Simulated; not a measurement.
Crystal: CoP.

```xyz
2
Lattice="2.7391 0.0000 0.0000 0.0000 2.7391 0.0000 0.0000 0.0000 2.9604" Properties=species:S:1:pos:R:3 pbc="T T T"
Co    0.0000    0.0000    0.0000
P     1.3696    1.3696    1.4802
```

The cell was built by a generator and needn't be a form met in nature.

Base run:

- Program: an electronic-structure code
- Functional: PBE
- Potentials or basis: built-in PAW
- Cutoff: 420 eV (not typed: the program's choice for these potentials)
- k mesh: 8 × 8 × 8
- Occupations: fermi-dirac, width 0.05 eV
- Spin: collinear spin, ferromagnetic start
- Starting moments: [2.0, 0.0] μB
- Fixed moment: 2 μB

Its results: pressure 14.2 GPa; site moments Co +1.64; P +0.27 μB.

**Question.** The run is repeated on the same cell with these changes: fixed moment from 2 μB to 0.5 μB; moments at the start from [2.0, 0.0] to [0.5, 0.0]. What comes out?

**Answer.** Pressure 0.6 GPa; site moments Co +0.51; P +0.01 μB.

Caveats: the total moment is fixed, so each spin has its own Fermi level; a cell with one magnetic atom can't hold antiferromagnetic order, which such compounds often take; the thresholds are loose for stress.

Of two timed runs behind this (PBE single point; inputs of 2 atoms), the shorter took 1.8 s of wall time and the longer 2.2 s, on 2 threads of Arm Neoverse V2. The hosts were shared, so the times are rough. The program was a development build.
